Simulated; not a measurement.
SrZrO3 in the cubic perovskite structure at its r2SCAN geometry, in a plane-wave code. One PBEsol run serves as the base. The settings are then varied one at a time, some on purpose to values that make no sense. Doubtful ones may also carry a cap on iterations. All numbers are computed, and spin polarisation is off unless an edit sets a moment.

Base input:
```yaml
crystal:
  lattice:
    - [4.1476701619, 0.0, 0.0]
    - [0.0, 4.1476701619, 0.0]
    - [0.0, 0.0, 4.1476701619]
  atoms:
    - { symbol: Sr, position: [0.0, 0.0, 0.0] }
    - { symbol: Zr, position: [0.5, 0.5, 0.5] }
    - { symbol: O, position: [0.5, 0.5, 0.0] }
    - { symbol: O, position: [0.5, 0.0, 0.5] }
    - { symbol: O, position: [0.0, 0.5, 0.5] }
kpoints:
  mp_grid: { grid: [4, 4, 4] }
hamiltonian:
  xc: pbesol
scf:
  occupations: { method: fixed }
  n_extra_bands: 5
output:
  forces: true
  stress: true
  eigenvalues: true
  write_density: true
  write_potential: true
  elf: true
  volumetric_format: npy
```

Base results:
```
Basis set: ecut = 420 eV, 1365 PW (Γ)
Symmetry: 48 space group operations
Space group: Pm-3m (ITA 221)
k-points: 10 of 64
SCF converged after 6 iterations
Free energy (F): -9312.289030 eV
Fermi energy:    8.889415 eV
--- Stress (GPa, compression-positive) ---
       -2.028554       0.000000       0.000000
        0.000000      -2.028554       0.000000
        0.000000       0.000000      -2.028554
  P = ⅓ Tr σ = -2.0286 GPa (-20.286 kbar)
```
The gap over this mesh is 3.272 eV.

Command: `dft run input.yaml --threads 4 --pin off --max-ram 4608MiB --backend cpu --events-out ev --progress --plain --runs-dir out`. Wall time 1.4 s on 4 threads of Arm Neoverse N1, with other jobs on the host; peak host memory 0.35 GiB.

**Question.** The input is altered as follows. How does the run end?
```yaml
scf:
  occupations: { method: fermi_dirac, width: 0.2 }
```

**Answer.** Energy, stress and gap stay within 1 meV an atom, 0.1 GPa and 0.005 eV of the base. The term −TS is -0.1 meV an atom.

One of the further runs printed
```
SCF converged after 10 iterations
Free energy (F): -9180.318020 eV
Fermi energy:    10.371434 eV
--- Stress (GPa, compression-positive) ---
      -10.006047       0.000000       0.000000
        0.000000     -10.006047       0.000000
        0.000000       0.000000     -10.006047
  P = ⅓ Tr σ = -10.0060 GPa (-100.060 kbar)
--- Band table (eV; the first three rows and the last of 10) ---
  k-point 0: bands = […, 10.2171, 10.2171, 10.2171, 10.3714, 10.3714, 10.3714, 13.0284, 13.8679, 13.8679, 13.8679, …]
  k-point 1: bands = […, 8.2884, 8.4582, 8.4582, 8.9384, 9.7977, 9.7977, 13.1468, 14.3634, 14.8109, 14.8109, …]
  k-point 2: bands = […, 7.8714, 8.1005, 8.1005, 8.2786, 10.2637, 10.2637, 13.4031, 16.5208, 16.5208, 16.5516, …]
  k-point 9: bands = […, 6.4800, 6.6188, 6.6188, 10.3564, 10.3564, 10.3564, 16.1301, 16.1301, 16.1301, 17.8204, …]
```

**Question.** Which setting had been changed?
A. basis.ecutwfc: 120
B. kpoints.mp_grid.grid: [2, 2, 2]
C. accuracy: low
D. basis.ecutrho_ratio: 12

**Answer.** A. 203 plane waves in place of 1365. The free energy moves by +26394 meV an atom, the mean stress by -7.98 GPa and the gap on the mesh by -0.615 eV (to 2.657). The basis is too small: these are errors of the cutoff.

**Question.** These lines are set or replaced. What follows?
```yaml
scf:
  mixing: { preconditioner: resta }
```

**Answer.** It converges in 6 iterations, as the base does. This key steers the way to the solution, not the solution: the results stay as they were.

**Question.** What happens with this change?
```yaml
scf:
  n_extra_bands: 0
```

**Answer.** Energy, stress and gap stay within 1 meV an atom, 0.1 GPa and 0.005 eV of the base. The program keeps one empty band at least. Empty bands don't enter the energy of an insulator with fixed occupations.

**Question.** The input is altered as follows. How does the run end?
```yaml
scf:
  occupations: { method: gaussian, width: 0.001 }
```

**Answer.** Energy, stress and gap stay within 1 meV an atom, 0.1 GPa and 0.005 eV of the base. The width is small against the gap, so it doesn't matter.
